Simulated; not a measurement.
**Zr₂AlN₃: competing structures**

Method: DFT PBE, scalar-relativistic, plane waves, PAW. Settings: cutoff 420 eV, Γ-centred meshes spaced at most about 0.3 Å⁻¹, and about 0.25 Å⁻¹ or finer for metals (2π included), Gaussian smearing. No spin polarisation.

The zero of energy is the elements' standard structures at the same level (N₂ as a molecule); no fitted shifts are applied.

Temperature and zero-point effects are left out. The comparison covers the computed candidates alone.

Invented guesses were relaxed alike, and ends that match in structure were merged. ΔE counts from the first row. Coordination counts N atoms around Al and Zr (those within 1.25 times the shortest such distance or 1.15 times the sum of covalent radii; a plus sign parts nearer from farther groups). The ends were matched against large subsets of the Crystallography Open Database and the Materials Project, so a missing match doesn't prove that a structure is unreported.

```
#                            reached from  type and space group  atoms  Å³/atom    coordination  ΔE (meV/atom)  gap on mesh (eV)  in databases
1    Zr and Al ordered on rock salt sites       P-3m1 (No. 164)      6     11.0      Zr 6, Al 6              0              0.00      no match
2    Zr and Al ordered on rock salt sites      I4/mmm (No. 139)      6     11.2  Zr 5+1, Al 2+4             29              0.00      no match
3          Zr/Al ordered on a cell of ZrN    P6_3/mmc (No. 194)     12     11.2      Zr 6, Al 6            175              0.00      no match
4  Zr and Al ordered on zinc blende sites        P3m1 (No. 156)      6     13.9      Zr 4, Al 4            204              0.00      no match
```

The lowest: Space group P-3m1 (No. 164), trigonal, a = 3.135 Å, c = 7.781 Å. Zr is surrounded by 6 N at 2.23–2.33 Å, 9 Zr at 3.14–3.18 Å and 3 Al at 3.15 Å; Al is surrounded by 6 N at 2.13 Å, 6 Al at 3.14 Å and 6 Zr at 3.15 Å; around N on a site of symmetry 3m lie 3 Al at 2.13 Å and 3 Zr at 2.33 Å; around N on a site of symmetry -3m lie 6 Zr at 2.23 Å. Its energy over the elements is −1.41 eV/atom. It lies below the elements, which doesn't yet make it stable against other compounds or structures. An observed structure of this formula, if there is one, may be missing.

```cif
data_structure
_symmetry_space_group_name_H-M 'P-3m1'
_symmetry_Int_Tables_number 164
_cell_length_a 3.1354
_cell_length_b 3.1354
_cell_length_c 7.7812
_cell_angle_alpha 90.000
_cell_angle_beta 90.000
_cell_angle_gamma 120.000
_cell_volume 66.25
loop_
_atom_site_label
_atom_site_type_symbol
_atom_site_symmetry_multiplicity
_atom_site_Wyckoff_symbol
_atom_site_fract_x
_atom_site_fract_y
_atom_site_fract_z
_atom_site_occupancy
Zr1 Zr 2 d 0.33333 0.66667 0.16802 1
Al1 Al 1 b 0.00000 0.00000 0.50000 1
N1 N 2 d 0.33333 0.66667 0.64370 1
N2 N 1 a 0.00000 0.00000 0.00000 1
```

The second: Space group I4/mmm (No. 139), tetragonal, a = 3.161 Å, c = 13.414 Å. Zr is surrounded by 5 N at 2.23–2.25 Å, 1 N at 2.45 Å, 4 Al at 3.16 Å and 8 Zr at 3.16 Å; Al is surrounded by 2 N at 2.02 Å, 4 N at 2.24 Å, 8 Zr at 3.16 Å and 4 Al at 3.16 Å; around N on a site of symmetry 4/mmm lie 2 Zr at 2.23 Å and 4 Al at 2.24 Å; around N on a site of symmetry 4mm lie 1 Al at 2.02 Å, 4 Zr at 2.25 Å and 1 Zr at 2.45 Å. Counting N atoms around Al and Zr, the first has Zr 6, Al 6 and the second has Zr 5+1, Al 2+4. Cells relaxed within their symmetry can be saddle points.

```yaml
crystal:
  lattice:
    - [-1.58040, 1.58040, 6.70699]
    - [1.58040, -1.58040, 6.70699]
    - [1.58040, 1.58040, -6.70699]
  atoms:
    - { symbol: Zr, position: [0.83341, 0.83341, 0.00000] }
    - { symbol: Zr, position: [0.16659, 0.16659, 0.00000] }
    - { symbol: Al, position: [0.50000, 0.50000, 0.00000] }
    - { symbol: N, position: [0.00000, 0.00000, 0.00000] }
    - { symbol: N, position: [0.65076, 0.65076, 0.00000] }
    - { symbol: N, position: [0.34924, 0.34924, 0.00000] }
```

Some structure types and database cells were kept out of the candidates from the start, so a known form may be missing.
